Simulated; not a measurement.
All numbers below come from an electronic-structure code, DFT PBE, scalar-relativistic, plane waves, PAW. All cells share a 420 eV cutoff and Γ-centred k meshes spaced about 0.3 Å⁻¹ or finer (0.25 for metals, 2π included). No spin polarisation.

Temperature and zero-point effects are left out.

Two relaxed structures of La3Sn3Pt2:

A.

Space group Pmmm (No. 47). a = 4.357 Å, b = 4.814 Å, c = 10.066 Å, α = 90.00°, β = 90.00°, γ = 90.00°
```csv
atom,site,symmetry,x,y,z
La,2t,mm2,0.5000,0.5000,0.7366
La,1b,mmm,0.5000,0.0000,0.0000
Sn,1d,mmm,0.5000,0.0000,0.5000
Sn,1e,mmm,0.0000,0.5000,0.0000
Sn,1g,mmm,0.0000,0.5000,0.5000
Pt,2q,mm2,0.0000,0.0000,0.7813
```

B.

Space group Pmmm (No. 47). a = 4.764 Å, b = 4.899 Å, c = 8.913 Å, α = 90.00°, β = 90.00°, γ = 90.00°
| atom | site | symmetry | x | y | z |
| --- | --- | --- | --- | --- | --- |
| La | 1g | mmm | 0.0000 | 0.5000 | 0.5000 |
| La | 1b | mmm | 0.5000 | 0.0000 | 0.0000 |
| La | 1d | mmm | 0.5000 | 0.0000 | 0.5000 |
| Sn | 2t | mm2 | 0.5000 | 0.5000 | 0.7580 |
| Sn | 1e | mmm | 0.0000 | 0.5000 | 0.0000 |
| Pt | 2q | mm2 | 0.0000 | 0.0000 | 0.7282 |

Question: Which form is favoured at zero pressure, and by what margin per atom?

Answer: A is lower, by 32 meV/atom. A has space group Pmmm (No. 47), 26.4 Å³/atom and no gap on its mesh; B has space group Pmmm (No. 47), 26.0 Å³/atom and no gap. Counting all near atoms (those within 1.25 times the shortest distance at each site; a plus sign parts nearer from farther groups; a slash parts the counts of unlike sites), A has La 12/8+4, Sn 12/8+4, Pt 12 and B has La 12, Sn 12, Pt 12. Both come from trial cells of a structure search.

Spin–orbit coupling, which can matter for Pt, is left out. Cells relaxed within their symmetry can be saddle points.

Run times: of two of the runs behind this (PBE cell relaxation; inputs of 8 atoms), the shorter took 16 min of wall time and the longer 24 min, on one thread of Intel Xeon at 2.5 GHz (Skylake/Cascade Lake). Launch command: `dft run input.yaml --threads 1 --pin off --max-ram 2560MiB --backend cpu --events-out ev --progress --plain --runs-dir out`. The hosts were shared with other jobs. The program was a development build.
